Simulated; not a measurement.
## Structure relaxation of Cs3Pt

Computed with DFT PBE, scalar-relativistic, plane waves, PAW.

Cs3Pt was placed on the anti-AlF3 structure type (R-3c, No. 167), with Pt in place of Al, Cs in place of F, at a guessed volume.

Input of the last, converged step (default PAW datasets):

```yaml
crystal:
  lattice:
    - [4.4805925098, 2.5868712917, 7.8979557049]
    - [-4.4805925098, 2.5868712917, 7.8979557049]
    - [0.0, -5.1737425833, 7.8979557049]
  atoms:
    - { symbol: Cs, position: [0.6348051629, 0.8651948371, 0.25] }
    - { symbol: Cs, position: [0.25, 0.6348051629, 0.8651948371] }
    - { symbol: Cs, position: [0.8651948371, 0.25, 0.6348051629] }
    - { symbol: Cs, position: [0.3651948371, 0.1348051629, 0.75] }
    - { symbol: Cs, position: [0.75, 0.3651948371, 0.1348051629] }
    - { symbol: Cs, position: [0.1348051629, 0.75, 0.3651948371] }
    - { symbol: Pt, position: [0.0, 0.0, 0.0] }
    - { symbol: Pt, position: [0.5, 0.5, 0.5] }
basis:
  ecutwfc: 420
kpoints:
  mp_grid: { grid: [6, 6, 6] }
hamiltonian:
  xc: pbe
scf:
  occupations: { method: gaussian, width: 0.1 }
output:
  forces: true
  stress: true
  eigenvalues: true
relax:
  adjacent_minimum: "off"
  f_tol: 0.01
  max_steps: 80
  cell: { stress_tol: 0.05 }
```

Launched as:

```bash
dft run input.yaml --threads 1 --pin off --max-ram 2560MiB --backend cpu --events-out ev --progress --plain --runs-dir out
```

The run took 2.7 min on 1 thread of Intel(R) Xeon(R) Platinum 8488C (Sapphire Rapids), on a shared host, peak memory 1.2 GiB.

End of the output:

```
SCF converged after 7 iterations
Free energy (F): -59070.525200 eV
Harris-Foulkes:  -59070.525200 eV  (|F-HF|=7.28e-12)
Internal energy: -59070.499411 eV  (E = F + TS)
E sigma→0 (E₀):  -59070.512306 eV
Entropy (-TS):   -0.025788 eV (-3.224 meV/atom)
Fermi energy:    4.245503 eV
--- Per-component energies (eV) ---
  E_band       = -1278.274597
  E_kinetic    = 2138.462703
  E_local      = -10423.439274  (includes V_loc(G=0)·N_el)
  E_nonlocal   = 585.488526
  E_hartree    = 4246.262184
  E_xc         = -1567.770742
  E_vxc        = -1361.673297  (∫ρ·V_xc dr)
  E_paw        = -49312.145380  (= ΣΔE_a)
  E_vpaw       = -709.637736  (= ΣTr[D̂ρ^β])
  E_aug_tail   = 0.000387  (compensation charges beyond the density's cutoff)
  E_ewald      = -4737.357816
  E_smearing   = -0.025788  (= −TS)
  E_closure    = 0.000000  (closes the sum)
  Σ components = -59070.525200   (vs F -59070.525200, Δ=0.00e0)
--- Forces (eV/Å), atoms counted from 1 ---
  atom   1  Cs    -0.00086005     0.00000000     0.00000000
  atom   2  Cs     0.00043003    -0.00074483     0.00000000
  atom   3  Cs     0.00043003     0.00074483     0.00000000
  atom   4  Cs     0.00086005     0.00000000     0.00000000
  atom   5  Cs    -0.00043003     0.00074483     0.00000000
  atom   6  Cs    -0.00043003    -0.00074483     0.00000000
  atom   7  Pt     0.00000000     0.00000000     0.00000000
  atom   8  Pt     0.00000000     0.00000000     0.00000000
  max |Σ_I F_I| component: 1.84e-18 eV/Å
--- Stress (GPa, compression-positive) ---
       -0.004819       0.000000       0.000000
        0.000000      -0.004819       0.000000
        0.000000       0.000000       0.013166
  P = ⅓ Tr σ = 0.0012 GPa (0.012 kbar)
--- Relaxed structure (1 steps of the walk, 1 accepted, 1 SCFs on fresh bases) ---
  F+E_penalty+E_count = -59070.52519970 eV   max|allowed force component| = 8.601e-4 eV/Å   (the final SCF, on the basis selected at the relaxed cell)
  cell:  # Å, volume = 549.2578 Å³
    - [4.480593, 2.586871, 7.897956]
    - [-4.480593, 2.586871, 7.897956]
    - [0.0, -5.173743, 7.897956]
  atoms:
    - { symbol: Cs, position: [0.634805, 0.865195, 0.250000] }
    - { symbol: Cs, position: [0.25, 0.634805, 0.865195] }
    - { symbol: Cs, position: [0.865195, 0.250000, 0.634805] }
    - { symbol: Cs, position: [0.365195, 0.134805, 0.75] }
    - { symbol: Cs, position: [0.75, 0.365195, 0.134805] }
    - { symbol: Cs, position: [0.134805, 0.75, 0.365195] }
    - { symbol: Pt, position: [0.0, 0.0, 0.0] }
    - { symbol: Pt, position: [0.5, 0.5, 0.5] }
```

Total energies depend on the potentials used, so only differences within one code and one set of settings carry meaning.

The result has space group R-3c (No. 167). Cs has 2 Pt at 3.41 Å; around Pt lie 6 Cs at 3.41 Å.

Against the elements it lies at 0.01 eV/atom. The zero of energy is the elements' standard structures at the same level; no fitted shifts are applied.

For metals, differences of a few meV/atom aren't resolved. Spin–orbit coupling is left out.

Symmetry constrained the relaxation, so the result can be a saddle point.